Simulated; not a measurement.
Method: DFT PBE, scalar-relativistic, plane waves, PAW. All cells share a 420 eV cutoff and Γ-centred k meshes spaced at most about 0.3 Å⁻¹ (about 0.25 or finer for metals, 2π included). Collinear spin in cells that started with moments and kept them past the coarse steps, no spin elsewhere.

These are static total energies at zero pressure. All come from trial cells, and lower structures may exist.

Question: Order these relaxed structures of Be2SO3 by energy, lowest first, with the energy over the lowest of them.
A.

```
Be S O
1.0
     5.14724    0.00000    0.00000
    -2.57362    4.45764    0.00000
     0.00000    0.00000    3.18199
Be S O
2 1 3
Direct
  0.33333 0.66667 0.50000
  0.66667 0.33333 0.50000
  0.00000 0.00000 0.50000
  0.50000 0.00000 0.50000
  0.00000 0.50000 0.50000
  0.50000 0.50000 0.50000
```

B.

```
Be S O
1.0
     5.25222    0.00000    0.00000
    -2.62611    4.54855    0.00000
     0.00000    0.00000    3.50056
Be S O
2 1 3
Direct
  0.66667 0.33333 0.00000
  0.33333 0.66667 0.00000
  0.00000 0.00000 0.50000
  0.50000 0.00000 0.00000
  0.50000 0.50000 0.00000
  0.00000 0.50000 0.00000
```

C.

```
Be S O
1.0
     4.83367    0.00000    0.00000
    -2.41683    4.18608    0.00000
     0.00000    0.00000    2.42382
Be S O
2 1 3
Cartesian
  0.0000 2.7907 1.2119
  2.4168 1.3954 1.2119
  0.0000 0.0000 0.0000
  2.4168 0.0000 0.0000
  -1.2084 2.0930 0.0000
  1.2084 2.0930 0.0000
```

D.

```
Be S O
1.0
     2.63511    0.00000    0.00000
    -1.31755    2.28207    0.00000
     0.00000    0.00000    7.67336
Be S O
2 1 3
Direct
  0.33333 0.66667 0.14165
  0.66667 0.33333 0.85835
  0.00000 0.00000 0.50000
  0.33333 0.66667 0.73816
  0.66667 0.33333 0.26184
  0.00000 0.00000 0.00000
```

Answer: A (0 meV/atom), D (118 meV/atom), C (225 meV/atom), B (237 meV/atom). Forms: A P6/mmm, moments up to 0.0 μB; D P-3m1, no spin; C P6/mmm, no spin; B P6/mmm, moments up to 2.0 μB. Counting O or S atoms around Be (for each partner element, those within 1.25 times its shortest distance or 1.15 times the sum of covalent radii, where it is the nearest in units of that sum or under 1.3): A has Be 3; D has Be 6; C has Be 6; B has Be 3.

The k mesh leaves some 4 meV/atom of noise in the energy of each metallic cell. Weakly bound directions are ill-defined at this level, which has no dispersion term (P6/mmm at 12.2 Å³/atom, P-3m1, P6/mmm at 13.9 Å³/atom), and this can change margins and order among such cells. A magnetic state wasn't ruled out in cells without spin, among them P-3m1, P6/mmm at 8.2 Å³/atom. Another magnetic order may lie lower. Cells relaxed within their symmetry can be saddle points. Some candidate types were left out of the draw beforehand, so a known form may be missing.

Timing: 4 of the runs behind this (PBE cell relaxation; inputs of 6 atoms) took 2.3 to 3.4 min of wall time each, on one thread of Intel Xeon at 2.5 GHz (Skylake/Cascade Lake). Launch command: `dft run input.yaml --threads 1 --pin off --max-ram 2560MiB --backend cpu --events-out ev --progress --plain --runs-dir out`. The hosts were shared, and the program was a development build.
